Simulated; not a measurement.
Computed with DFT PBE, scalar-relativistic, plane waves, PAW. All cells share a 420 eV cutoff and Γ-centred k meshes spaced at most about 0.3 Å⁻¹ (about 0.25 or finer for metals, 2π included). No spin polarisation in the final relaxations.

Temperature and zero-point effects are left out. All come from trial cells, and lower structures may exist.

Question: Which of these relaxed structures of Al₃Cu₂ is the lowest in energy?
A.

Space group P6_3/mmc (No. 194). a = 2.827 Å, b = 2.827 Å, c = 20.803 Å, α = 90.00°, β = 90.00°, γ = 120.00°
```tsv
atom	site	symmetry	x	y	z
Al	4f	3m.	0.3333	0.6667	0.0556
Al	2c	-6m2	0.3333	0.6667	0.2500
Cu	4f	3m.	0.3333	0.6667	0.6533
```

B.

Space group I4/mmm (No. 139). a = 2.789 Å, b = 2.789 Å, c = 18.516 Å, α = 90.00°, β = 90.00°, γ = 90.00°
| atom | site | symmetry | x | y | z |
| --- | --- | --- | --- | --- | --- |
| Al | 4e | 4mm | 0.0000 | 0.0000 | 0.3847 |
| Al | 2a | 4/mmm | 0.0000 | 0.0000 | 0.0000 |
| Cu | 4e | 4mm | 0.5000 | 0.5000 | 0.2950 |

Answer: B. It has Al and Cu ordered on fcc sites, space group I4/mmm (No. 139); the next, A, with Al and Cu ordered on hcp sites, space group P6_3/mmc (No. 194), lies 19 meV/atom higher. Counting all near atoms (those within 1.25 times the shortest distance at each site), the lowest and the next both have Al 12, Cu 12.

Cells relaxed within their symmetry can be saddle points. Some candidate types were left out of the draw beforehand, so a known form may be missing.

Cost: of two of the runs behind this (PBE cell relaxation; inputs of 5 to 10 atoms), the shorter took 3.2 min of wall time and the longer 8.1 min, on one thread of Intel Xeon Platinum 8259CL (Skylake/Cascade Lake). Launch command: `dft run input.yaml --threads 1 --pin off --max-ram 2560MiB --backend cpu --events-out ev --progress --plain --runs-dir out`. The hosts were shared with other jobs. The program was a development build.
